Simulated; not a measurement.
The calculation used an electronic-structure code, DFT PBE, scalar-relativistic, plane waves, PAW. All cells share a 420 eV cutoff and Γ-centred k meshes spaced at most about 0.3 Å⁻¹ (about 0.25 or finer for metals, 2π included). No spin polarisation.

Temperature and zero-point effects are left out.

Compare these two cells of BiSb3O2, each relaxed at this level.

A.

```xyz
6
Lattice="3.1292 0.0000 0.0000 0.0000 3.1292 0.0000 0.0000 0.0000 12.4795" Properties=species:S:1:pos:R:3 pbc="T T T"
Sb    0.0000    0.0000    8.9391
Sb    0.0000    0.0000    3.5404
Sb    1.5646    1.5646    6.2397
Bi    0.0000    0.0000    0.0000
O     1.5646    1.5646   11.1610
O     1.5646    1.5646    1.3185
```

B.

```xyz
6
Lattice="6.4841 0.0000 0.0000 -3.2420 5.6154 0.0000 0.0000 0.0000 3.4506" Properties=species:S:1:pos:R:3 pbc="T T T"
Sb    3.2420    0.0000    1.7253
Sb    1.6210    2.8077    1.7253
Sb   -1.6210    2.8077    1.7253
Bi    0.0000    0.0000    0.0000
O     0.0000    3.7436    0.0000
O     3.2420    1.8718    0.0000
```

**Question.** Which is lower in energy, and by how much?

**Answer.** A is lower, by 13 meV/atom. A has space group P4/mmm (No. 123), 20.4 Å³/atom and no gap on its mesh; B has space group P6/mmm (No. 191), 20.9 Å³/atom and no gap. The shortest distance is 2.58 Å (Bi–O) in A and 2.55 Å (Sb–O) in B. In A, around Sb on a site of symmetry 4mm lie 4 Sb at 3.13 Å, 4 O at 3.14 Å, 4 Sb at 3.49 Å and 1 Bi at 3.54 Å; Bi has 8 O at 2.58 Å, 4 Bi at 3.13 Å and 2 Sb at 3.54 Å; O has 4 Bi at 2.58 Å, 1 O at 2.64 Å, 4 O at 3.13 Å and 4 Sb at 3.14 Å; 1 more site not described. In B, around Sb lie 4 O at 2.55 Å, 4 Sb at 3.24 Å, 2 Sb at 3.45 Å and 4 Bi at 3.67 Å; Bi has 2 Bi at 3.45 Å, 12 Sb at 3.67 Å and 6 O at 3.74 Å; O has 6 Sb at 2.55 Å, 2 O at 3.45 Å, 3 O at 3.74 Å and 3 Bi at 3.74 Å. Both come from invented guesses. The lowest form computed isn't among them: it has space group P6/mmm (No. 191), 25.0 Å³/atom and lies 279 meV/atom below the best shown.

The k mesh leaves some 4 meV/atom of noise in the energy of each metallic cell. These runs have no spin–orbit coupling, which can matter for Bi and Sb. Cells relaxed within their symmetry can be saddle points. Some candidate types were left out of the draw beforehand, so a known form may be missing.
